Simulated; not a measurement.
Method: DFT PBE, scalar-relativistic, plane waves, PAW. All cells share a 420 eV cutoff and Γ-centred k meshes spaced about 0.3 Å⁻¹ or finer (0.25 for metals, 2π included). No spin polarisation.

Relaxed structures of Zr2F, with energies over the first row. Coordination counts F atoms around Zr (those within 1.25 times the shortest such distance or 1.15 times the sum of covalent radii, 1.27 where that leaves under three).

| # | form | sites | V (Å³/atom) | coordination | ΔE (meV/atom) |
| --- | --- | --- | --- | --- | --- |
| 1 | I4/mmm | Zr 4e; F 2b | 21.6 | Zr 1 | 0 |
| 2 | anti-cadmium chloride type, R-3m | Zr 6c; F 3a | 17.6 | Zr 3 | 151 |
| 3 | I4_1/amd | Zr 8e; F 4a | 17.2 | Zr 3 | 158 |
| 4 | Pbcn | Zr 8d; F 4c | 17.5 | Zr 3 | 183 |
| 5 | cuprite type, Pn-3m | Zr 4b; F 2a | 19.7 | Zr 2 | 206 |

A further structure, relaxed alike:

```
Zr F
1.0
     3.35159    0.00000    0.00000
    -1.67579    2.90256    0.00000
     0.00000    0.00000    5.44182
Zr F
2 1
Direct
  0.66667 0.33333 0.72463
  0.33333 0.66667 0.27537
  0.00000 0.00000 0.00000
```

Question: Place it among the others.

Answer: It falls between rows 3 and 4, 171 meV/atom above row 1, with space group P-3m1 (No. 164) and 17.6 Å³/atom; it is of the anti-cadmium iodide type. Counting F atoms around Zr, this cell has Zr 3 and row 1 has Zr 1. Zr is surrounded by 3 F at 2.45 Å, 3 Zr at 3.12 Å, 6 Zr at 3.35 Å and 3 Zr at 3.57 Å; around F lie 6 Zr at 2.45 Å.

The k mesh leaves some 4 meV/atom of noise in the energy of each metallic cell. In I4/mmm, R-3m, P-3m1 an odd number of electrons in the primitive cell allows no gap without spin; a larger cell or a magnetic state could open one. Trial moments fell under 0.15 μB along the way in I4/mmm, R-3m, I4_1/amd, P-3m1 and Pn-3m; another start might hold them. With atoms moved at random, row 1 ended within 5 meV/atom of its own energy, in a cell of lower symmetry. Other cells relaxed within their symmetry can be saddle points.

Wall times, where recorded: PBE single point (5 runs, 3 to 6 atoms), 16 to 64 s each on one thread; PBE cell relaxation (6 runs, 3 to 12 atoms), 50 s to 20 min each on one thread; PBE phonon run, 12 min on 3 threads. They ran on Intel Xeon at 2.5 GHz (Skylake/Cascade Lake). Launch command of the longest: `dft run input.yaml --threads 1 --pin off --max-ram 2560MiB --backend cpu --events-out ev --progress --plain --runs-dir out`. This isn't a like-for-like benchmark. The hosts were shared with other jobs. The program was a development build.
